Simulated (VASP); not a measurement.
# Os: convergence, density of states

Os, P6_3/mmc (no. 194), 2 atoms in the cell. LDA; PAW potentials Os (LDA set). VASP 6.6.1.

Wanted: density of states by 0.5 eV bins within 8 %; centre of the states within 12 eV below the valence top within 0.03 eV; states at the Fermi level within 8 %.

What the run is for: density of states.

Centre of the states within 12 eV below the valence top: counted from the Fermi level.

POSCAR:
```
Os
1.0
    2.7341000000      0.0000000000      0.0000000000
   -1.3670500000      2.3678000565      0.0000000000
    0.0000000000      0.0000000000      4.3197000000
Os
2
Direct
    0.6666666667      0.3333333333      0.7500000000
    0.3333333333      0.6666666667      0.2500000000
```

The series start from Plane-wave cutoff (eV): 260; k-point mesh: 15 × 15 × 9; Energy points (NEDOS): 2001; Occupations for the DOS: ISMEAR=-5; Precision mode (PREC): Accurate; Electronic threshold (eV): 1e-6. Each series keeps the choices made before it, and each single choice may use up half of a tolerance. Times cover all steps of a run.

## Plane-wave cutoff (eV)

| Plane-wave cutoff (eV) | Density of states by 0.5 eV bins, largest deviation against the largest value | Centre of the states within 12 eV below the valence top (eV) | States at the Fermi level (states/eV/atom) | Time (s) |
|---|---|---|---|---|
| 180 | 3.3 % | -4.064 | 0.5916 | 13 |
| 230 | 1.9 % | -4.048 | 0.5906 | 15 |
| 260 | 2 % | -4.048 | 0.5908 | 16 |
| 300 | 1.4 % | -4.051 | 0.5903 | 16 |
| 370 | 0.37 % | -4.056 | 0.5895 | 31 |
| 460 (reference) | 0 % | -4.057 | 0.5894 | 38 |

Chosen: 180, the loosest value from which every tighter one stays within half of the tolerance.

## k-point mesh

| k-point mesh | Density of states by 0.5 eV bins, largest deviation against the largest value | Centre of the states within 12 eV below the valence top (eV) | States at the Fermi level (states/eV/atom) | Time (s) |
|---|---|---|---|---|
| 6 × 6 × 4 | 32 % | -4.128 | 0.65 | 7.0 |
| 8 × 8 × 5 | 16 % | -4.093 | 0.5656 | 7.2 |
| 10 × 10 × 6 | 13 % | -4.056 | 0.6291 | 8.0 |
| 13 × 13 × 7 | 6.9 % | -4.073 | 0.6137 | 9.1 |
| 15 × 15 × 9 | 4.8 % | -4.064 | 0.5916 | 13 |
| 18 × 18 × 10 | 5.4 % | -4.056 | 0.5937 | 14 |
| 23 × 23 × 13 | 2.1 % | -4.059 | 0.6066 | 21 |
| 27 × 27 × 15 | 1.3 % | -4.059 | 0.6084 | 34 |
| 34 × 34 × 19 (reference) | 0 % | -4.056 | 0.6097 | 52 |

Chosen: 23 × 23 × 13.

## Energy points (NEDOS)

| Energy points (NEDOS) | Density of states by 0.5 eV bins, largest deviation against the largest value | Centre of the states within 12 eV below the valence top (eV) | States at the Fermi level (states/eV/atom) |
|---|---|---|---|
| 301 | 3 % | -4.069 | 0.6065 |
| 501 | 1.5 % | -4.062 | 0.6064 |
| 1001 | 1 % | -4.058 | 0.6068 |
| 2001 | 1.2 % | -4.059 | 0.6066 |
| 4001 (reference) | 0 % | -4.059 | 0.6066 |

Chosen: 301.

## Occupations for the DOS

| Occupations for the DOS | Density of states by 0.5 eV bins, largest deviation against the largest value | Centre of the states within 12 eV below the valence top (eV) | States at the Fermi level (states/eV/atom) |
|---|---|---|---|
| ISMEAR=-5 | 0 % | -4.069 | 0.6065 |
| ISMEAR=-4 | 0 % | -4.069 | 0.6065 |
| ISMEAR=0 SIGMA=0.05 | 5.6 % | -4.081 | 0.5098 |
| ISMEAR=0 SIGMA=0.1 | 5 % | -4.071 | 0.5229 |
| ISMEAR=-15 SIGMA=0.025 | 0.0068 % | -4.069 | 0.6065 |
| ISMEAR=1 SIGMA=0.1 | 5.4 % | -4.079 | 0.4928 |

Chosen: ISMEAR=-5.

## Precision mode (PREC)

| Precision mode (PREC) | Density of states by 0.5 eV bins, largest deviation against the largest value | Centre of the states within 12 eV below the valence top (eV) | States at the Fermi level (states/eV/atom) |
|---|---|---|---|
| Normal | 0.034 % | -4.069 | 0.6065 |
| Accurate (reference) | 0 % | -4.069 | 0.6065 |

Chosen: Normal.

## Electronic threshold (eV)

| Electronic threshold (eV) | Density of states by 0.5 eV bins, largest deviation against the largest value | Centre of the states within 12 eV below the valence top (eV) | States at the Fermi level (states/eV/atom) | Time (s) |
|---|---|---|---|---|
| 0.001 | 0.16 % | -4.069 | 0.6065 | 16 |
| 0.0001 | 0.0068 % | -4.069 | 0.6065 | 16 |
| 1e-5 | 0.0068 % | -4.069 | 0.6065 | 16 |
| 1e-6 (reference) | 0 % | -4.069 | 0.6065 | 16 |

Chosen: 0.001.

## All choices together

| Input | Density of states by 0.5 eV bins, largest deviation against the largest value | Centre of the states within 12 eV below the valence top (eV) | States at the Fermi level (states/eV/atom) |
|---|---|---|---|
| the program's defaults in the DOS step but for cutoff and precision (naive) | 48 % | -3.995 | 0.7081 |
| chosen settings | 6.5 % | -4.069 | 0.6065 |
| reference settings throughout | 0 % | -4.051 | 0.6061 |

The tolerance is met.

## The input

INCAR.step1:
```
SYSTEM = Os
ALGO     = Normal         ! electronic algorithm
EDIFF    = 0.001          ! SCF threshold, eV
ENCUT    = 180            ! plane-wave cutoff, eV
GGA      = CA             ! functional
GGA_COMPAT= .False.      
ISMEAR   = 1              ! smearing method
LASPH    = .True.         ! aspherical terms in the spheres
LCHARG   = .True.         ! write CHGCAR
LMAXMIX  = 4              ! l up to which the mixer works
LREAL    = .False.        ! projectors in reciprocal space
LWAVE    = .False.        ! write WAVECAR
NBANDS   = 24             ! bands
NELM     = 120            ! most SCF steps
PREC     = Normal         ! precision mode
SIGMA    = 0.1            ! smearing width, eV
```

INCAR.step2, as INCAR.step1 but for:
```
- ISMEAR = 1
- LCHARG = .True.
- SIGMA = 0.1
+ EMAX = 17.4832
+ EMIN = -7.5168
+ ICHARG = 11
+ ISMEAR = -5
+ LCHARG = .False.
+ LORBIT = 11
+ NEDOS = 301
```

KPOINTS.step1:
```
k-points
0
Gamma
  13 13 7
```

KPOINTS.step2:
```
Automatic mesh
0
Gamma
  23 23 13
  0 0 0
```

Commands (each step's output is kept before the next begins):
```
cat potpaw_LDA.64/Os/POTCAR > POTCAR
cp INCAR.step1 INCAR
cp KPOINTS.step1 KPOINTS
mpirun -np 1 vasp_std > vasp.out
cp INCAR.step2 INCAR
cp KPOINTS.step2 KPOINTS
mpirun -np 1 vasp_std > vasp.out
```

Limits: Spin-orbit coupling is off, though it shifts bands of the heavy elements by a tenth of an eV or more.

The chosen input took VASP 6.6.1 16 s on 1 core (Intel Xeon 6975P-C (Granite Rapids)), a shared host.

## An input that fails: broadening that wipes out the structure

It runs to its end, but against the unchanged starting input it is off by 18 % in the density of states by 0.5 eV bins, 0.003 eV in the centre of the states within 12 eV below the valence top, 3.3 % in the states at the Fermi level.

Changes against the starting input:
```
(step 2)
- ISMEAR = -5
- NELM = 120
+ ISMEAR = 0
+ NELM = 51
+ SIGMA = 0.5
```
